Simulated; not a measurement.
# FeS: the cost of one run

Method: DFT PBE, scalar-relativistic, plane waves, PAW.

1 further run of the same task is left out (set aside as unsound or not needed).

### Step 1. The structure to begin with

It takes space group F-43m (No. 216, cubic). The conventional cell has a = 5.214 Å, b = 5.214 Å, c = 5.214 Å, α = 90.00°, β = 90.00°, γ = 90.00°. Around Cu (site symmetry -43m) lie 4 S at 2.26 Å. S (site symmetry -43m) has 4 Cu at 2.26 Å as nearest neighbours.

Structure file:

```cif
data_structure
_symmetry_space_group_name_H-M 'P 1'
_symmetry_Int_Tables_number 1
_cell_length_a 3.6870
_cell_length_b 3.6870
_cell_length_c 3.6870
_cell_angle_alpha 60.000
_cell_angle_beta 60.000
_cell_angle_gamma 60.000
_cell_volume 35.44
loop_
_atom_site_label
_atom_site_type_symbol
_atom_site_fract_x
_atom_site_fract_y
_atom_site_fract_z
_atom_site_occupancy
Cu1 Cu 0.25000 0.25000 0.25000 1
S1 S 0.00000 0.00000 0.00000 1
```

It goes back to an entry of the Materials Project, which need not be the stable form.

It is the result of an earlier relaxation at this level (volume 17.72 Å³/atom; gap on the mesh: none (metal)).

### Step 2. Cu → Fe: the starting cell

The start of FeS: fractional positions of relaxed CuS, cell scaled by 1.000, a guess from tabulated radii. Atoms that may carry a moment start with parallel spins.

### Step 3. A first look at the start (FeS)

input.yaml

```yaml
crystal:
  lattice:
    - [0.0, 2.6070762557, 2.6070762557]
    - [2.6070762557, 0.0, 2.6070762557]
    - [2.6070762557, 2.6070762557, 0.0]
  atoms:
    - { symbol: Fe, position: [0.25, 0.25, 0.25], spin: 4.0 }
    - { symbol: S, position: [0.0, 0.0, 0.0] }
basis:
  ecutwfc: 420
kpoints:
  mp_grid: { grid: [6, 6, 6] }
hamiltonian:
  xc: pbe
scf:
  occupations: { method: gaussian, width: 0.1 }
  lower_state_search: "off"
output:
  forces: true
  stress: true
  eigenvalues: true
  populations: true
magnetization:
  spin_polarized: true
```

On the command line:

```bash
$ dft run input.yaml --threads 1 --pin off --max-ram 1331MiB --backend cpu --events-out ev --progress --plain --runs-dir out
```

Q: Estimate wall time and peak memory on 1 thread of an x86-64 CPU, shared host.

About 1.5 s, with a peak of 0.33 GiB.
